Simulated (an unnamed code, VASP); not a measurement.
# Two plane-wave programs on Sr

```
CELL_PARAMETERS angstrom
-2.41471 2.41471 2.41471
2.41471 -2.41471 2.41471
2.41471 2.41471 -2.41471
ATOMIC_POSITIONS crystal
Sr 0.00000 0.00000 0.00000
```

The cell was built by a generator and needn't be a form met in nature.

Alike in both runs: task relaxation of cell and atoms; functional LDA; k mesh 9 × 9 × 9; occupations fermi-dirac, width 0.1 eV; no spin polarisation.

```csv
,VASP,unnamed code
version,VASP 6.6.1,unnamed code
potentials or method,"VASP PAW LDA potentials, release 64 (Sr_sv)","plane waves (420 eV) with PAW, scalar-relativistic"
plane-wave cutoff (eV),600,420
valence electrons in the cell,10,10
```

```tsv
	VASP	unnamed code	unnamed code less VASP
relaxed volume (Å³/atom)	47.80	47.83	+0.036
relaxed cell length with the largest relative difference (Å)	3.960	3.961	+0.0010
energy change over the relaxation (meV/atom)	-50	-50	+0.2
```

The unnamed code warned: «pseudo_functional_mismatch».

Caveats: the volume moved by over 15 %.
